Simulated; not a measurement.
All numbers below come from DFT PBE, scalar-relativistic, plane waves, PAW. All cells share a 420 eV cutoff and Γ-centred k meshes spaced at most about 0.3 Å⁻¹ (about 0.25 or finer for metals, 2π included). No spin polarisation.

These are static total energies at zero pressure.

Two forms of Zn3O were relaxed alike.

A.

Space group Cmcm (No. 63). a = 7.422 Å, b = 5.668 Å, c = 5.541 Å, α = 90.00°, β = 90.00°, γ = 90.00°
```tsv
atom	site	symmetry	x	y	z
Zn	4c	m2m	0.5000	0.9405	0.7500
Zn	8e	2..	0.7958	0.0000	0.0000
O	4c	m2m	0.5000	0.4287	0.2500
```

B.

Space group P-3m1 (No. 164). a = 2.999 Å, b = 2.999 Å, c = 6.769 Å, α = 90.00°, β = 90.00°, γ = 120.00°
```
atom  site  symmetry       x       y       z
  Zn    2d       3m.  0.3333  0.6667  0.1960
  Zn    1b      -3m.  0.0000  0.0000  0.5000
   O    1a      -3m.  0.0000  0.0000  0.0000
```

Question: Which would you expect to be lower, and how large is the difference?

Answer: B is lower, by 14 meV/atom. A has space group Cmcm (No. 63), 14.6 Å³/atom and no gap on its mesh; B has space group P-3m1 (No. 164), 13.2 Å³/atom and no gap. Counting Zn atoms around O (those within 1.25 times the shortest such distance or 1.15 times the sum of covalent radii), A has O 5 and B has O 6. The denser one is the lower, and pressure would at first widen the difference. In A, Zn on a site of symmetry m2m has 1 O at 2.09 Å and 4 Zn at 2.62 Å; Zn on a site of symmetry 2 is surrounded by 2 O at 2.09 Å and 4 Zn at 2.62–2.77 Å; around O lie 5 Zn at 2.09 Å. In B, Zn on a site of symmetry 3m is surrounded by 3 O at 2.18 Å and 3 Zn at 2.69 Å; around Zn on a site of symmetry -3m lie 6 Zn at 2.69 Å, 6 Zn at 3.00 Å and 2 O at 3.38 Å; O has 6 Zn at 2.18 Å, 6 O at 3.00 Å and 2 Zn at 3.38 Å. Both come from invented guesses. The lowest form computed isn't among them: it has space group P3m1 (No. 156), 14.3 Å³/atom and lies 68 meV/atom below the best shown.

The k mesh leaves some 4 meV/atom of noise in the energy of each metallic cell. Cells relaxed within their symmetry can be saddle points. Some candidate types were left out of the draw beforehand, so a known form may be missing.
